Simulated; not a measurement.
All numbers below come from an electronic-structure code, DFT PBE, scalar-relativistic, plane waves, PAW. Settings: cutoff 420 eV, Γ-centred meshes spaced at most about 0.3 Å⁻¹, and about 0.25 Å⁻¹ or finer for metals (2π included), Gaussian smearing. No spin polarisation.

These are static total energies at zero pressure.

Two forms of Mo3As were relaxed alike.

A.

```
CELL_PARAMETERS angstrom
4.40279 0.00000 0.00000
0.00000 4.40279 0.00000
0.00000 0.00000 3.19757
ATOMIC_POSITIONS crystal
Mo 0.00000 0.50000 0.50000
Mo 0.50000 0.00000 0.50000
Mo 0.50000 0.50000 0.00000
As 0.00000 0.00000 0.00000
```

B.

```
CELL_PARAMETERS angstrom
4.96034 0.00000 0.00000
0.00000 4.96034 0.00000
0.00000 0.00000 4.96034
ATOMIC_POSITIONS crystal
Mo 0.00000 0.50000 0.25000
Mo 0.00000 0.50000 0.75000
Mo 0.25000 0.00000 0.50000
Mo 0.75000 0.00000 0.50000
Mo 0.50000 0.75000 0.00000
Mo 0.50000 0.25000 0.00000
As 0.00000 0.00000 0.00000
As 0.50000 0.50000 0.50000
```

Question: Which would you expect to be lower, and how large is the difference?

Answer: B is lower, by 187 meV/atom. A has Mo and As ordered on bcc sites, space group P4/mmm (No. 123), 15.5 Å³/atom and no gap on its mesh; B has the A15 type, space group Pm-3n (No. 223), 15.3 Å³/atom and no gap. Counting Mo atoms around As (those within 1.25 times the shortest such distance or 1.15 times the sum of covalent radii; a plus sign parts nearer from farther groups), A has As 8+4 and B has As 12. Both come from invented guesses.

Cells relaxed within their symmetry can be saddle points.
